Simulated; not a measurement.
A free-standing honeycomb monolayer of GaP at its r2SCAN geometry, run in a plane-wave code at 4 levels of theory. Non-magnetic throughout. Whether this structure exists isn't addressed.

The LDA input:
```yaml
crystal:
  lattice:
    - [3.869042621, 0.0, 0.0]
    - [-1.9345213105, 3.3506891981, 0.0]
    - [0.0, 0.0, 24.6]
  atoms:
    - { symbol: Ga, position: [0.3333333333, 0.6666666667, 0.3278016663] }
    - { symbol: P, position: [0.6666666667, 0.3333333333, 0.3388650004] }
  periodic: [true, true, false]
kpoints:
  mp_grid: { grid: [12, 12, 1] }
  band_path:
    path: [[0.0, 0.0, 0.0], [0.5, 0.0, 0.0], [0.3333333333, 0.3333333333, 0.0]]
    npoints: 1
hamiltonian:
  xc: lda
scf:
  occupations: { method: fixed }
  n_extra_bands: 4
output:
  forces: true
  stress: true
  eigenvalues: true
```

Main results, then, where recorded, the levels near the gap in eV from the Fermi energy (columns number the bands from 0), one row a point of the path (Γ, M, K):
```
Crystal: 2 atoms, lattice volume = 318.913 Å³
Symmetry: 6 space group operations
Space group: P3m1 (ITA 156)
```
```
Basis set: ecut = 420 eV, 6299 PW (Γ)
k-points: 19 of 144 (time reversal used)
SCF converged after 7 iterations
Free energy (F): -4432.620730 eV
Fermi energy:    -5.550079 eV
--- Forces (eV/Å), atoms counted from 1 ---
  atom   1  Ga      0.00000      0.00000    -0.01352
  atom   2  P       0.00000      0.00000      0.01348
--- 2D stress c σ (N/m, compression-positive) ---
       -0.969610       0.000000       0.000000
        0.000000      -0.969610       0.000000
        0.000000       0.000000       0.000000
  P = ½ c Tr σ = -0.9696 N/m
```
```tsv
band_6	band_7	band_8	band_9	band_10	band_11
-2.335	-0.639	-0.639	1.481	4.009	4.654
-6.471	-2.147	-0.432	1.976	2.417	6.961
-6.488	-3.894	0.000	2.164	5.716	5.934
```

LDA gives an indirect gap of 1.48 eV, from K to Γ; the least direct gap is 2.12 eV at Γ.

Q: Another run on the same cell gave
```
Basis set: ecut = 500 eV, 8063 PW (Γ)
k-points: 19 of 144 (time reversal used)
SCF converged after 8 iterations
Free energy (F): -4549.473625 eV
Fermi energy:    -5.534587 eV
--- Forces (eV/Å), atoms counted from 1 ---
  atom   1  Ga      0.00000      0.00000      0.00238
  atom   2  P       0.00000      0.00000    -0.00231
--- 2D stress c σ (N/m, compression-positive) ---
        0.012125       0.000000       0.000000
        0.000000       0.012125       0.000000
        0.000000       0.000000       0.000000
  P = ½ c Tr σ = 0.0121 N/m
```
```tsv
band_6	band_7	band_8	band_9	band_10	band_11
-2.371	-0.615	-0.615	2.193	4.448	5.106
-6.542	-2.185	-0.425	2.430	2.874	7.516
-6.535	-3.953	0.000	2.551	6.261	6.606
```
Which level of theory and mesh gave it?

A: It is r2SCAN, on 12×12×1; the blocks that differ from the first input, but for the band path:
```yaml
hamiltonian:
  xc: r2scan
```
The r2SCAN gap is indirect, 2.19 eV (K to Γ), below the direct gap of 2.55 eV at K. The mean stress is close to zero (0.01 N/m).

Q: Another run on the same cell gave
```
Basis set: ecut = 500 eV, 8063 PW (Γ)
k-points: 7 of 36 (time reversal used)
hybrid outer 1: dexx = +5.257e-4 eV, tail = 5.69e-7 eV
hybrid outer 2: dexx = +9.588e-9 eV, tail = 7.61e-10 eV, Δε = 3.92e-4 eV, ΔF = 6.56e-4 eV/Å
hybrid SCF converged: 2 outer / 12 inner (+5 warm-up)
Free energy (F): -4548.918780 eV
Fermi energy:    -5.820775 eV
--- Forces (eV/Å), atoms counted from 1 ---
  atom   1  Ga      0.00000      0.00000      0.03201
  atom   2  P       0.00000      0.00000    -0.03200
--- 2D stress c σ (N/m, compression-positive) ---
       -0.129039       0.000000       0.000000
        0.000000      -0.129039       0.000000
        0.000000       0.000000       0.000000
  P = ½ c Tr σ = -0.1290 N/m
```
```tsv
band_6	band_7	band_8	band_9	band_10	band_11
-2.486	-0.624	-0.624	2.765	4.871	5.718
-6.757	-2.245	-0.442	2.968	3.404	7.958
-6.742	-4.081	0.000	3.083	6.766	7.296
```
Which level of theory and mesh gave it?

A: It is r2SCANh, judged by the exchange loop and the size of the gap (a near hybrid could fit too), on 6×6×1; the blocks that differ from the first input, but for the band path:
```yaml
kpoints:
  mp_grid: { grid: [6, 6, 1] }
hamiltonian:
  xc: r2scanh
```
r2SCANh gives an indirect gap of 2.76 eV, from K to Γ; the least direct gap is 3.08 eV at K. The mean stress, -0.1 N/m, is small, and the program warns that its thresholds are loose for a hybrid's stress.

HSE06+SOC. Against the first input these blocks differ (the band path and keys that only write files left aside):
```yaml
kpoints:
  mp_grid: { grid: [6, 6, 1] }
hamiltonian:
  xc: hse06
scf:
  occupations: { method: fixed }
  n_extra_bands: 8
magnetization:
  noncollinear: true
  spin_orbit: true
output:
  eigenvalues: true
```

```
Basis set: ecut = 420 eV, 6299 PW (Γ)
k-points: 7 of 36 (time reversal used)
Exchange kernel: α = 0.2500, screened, ω = 0.2079 Å⁻¹, Wigner–Seitz truncation, v(0) = 1046.6508 eV·Å³, q-mesh 6×6×1
hybrid outer 1: dexx = +8.995e-3 eV, tail = 2.77e-5 eV
hybrid outer 2: dexx = +7.491e-7 eV, tail = 1.18e-7 eV, Δε = 2.79e-3 eV
hybrid SCF converged: 2 outer / 10 inner (+6 warm-up)
Free energy (F): -4539.003022 eV
Fermi energy:    -5.770789 eV
```
```tsv
band_12	band_13	band_14	band_15	band_16	band_17	band_18	band_19	band_20	band_21	band_22	band_23
-2.515	-2.515	-0.685	-0.685	-0.602	-0.602	2.679	2.679	4.584	4.584	5.645	5.645
-6.872	-6.872	-2.263	-2.263	-0.442	-0.442	2.930	2.930	3.337	3.337	7.619	7.619
-6.861	-6.847	-4.135	-4.100	-0.005	0.000	3.059	3.062	6.593	6.598	7.253	7.284
```

The HSE06+SOC gap is indirect, 2.68 eV (K to Γ), below the direct gap of 3.06 eV at K.

The hybrids run on coarser meshes, which limits their stresses and small splittings of levels.

Totals of different functionals, or with and without spin-orbit coupling, can't be compared.

Only the levels marked +SOC include spin-orbit coupling.

The meshes of the hybrids are coarse, so their gaps aren't converged to the digits shown.

For some runs the program warns that the potential is rough where the density is thin, which bears on empty states near the vacuum.

Cost: 7 timed runs behind this (inputs of 2 atoms) took 4.1 to 22 s of wall time each (median 9.9 s), on 2 threads of AMD EPYC 7R13 (Zen 3), plus one NVIDIA H100 GPU for 4 of the runs. Of these: LDA single point, 4.1 s on 2 threads; r2SCAN relaxation, 9.9 s on one NVIDIA H100 GPU, with 2 threads; r2SCAN single point, 11 s on 2 threads; r2SCANh single point, 22 s on one NVIDIA H100 GPU, with 2 threads. This isn't a like-for-like benchmark. The hosts were shared, so the times are rough. The program was a development build.
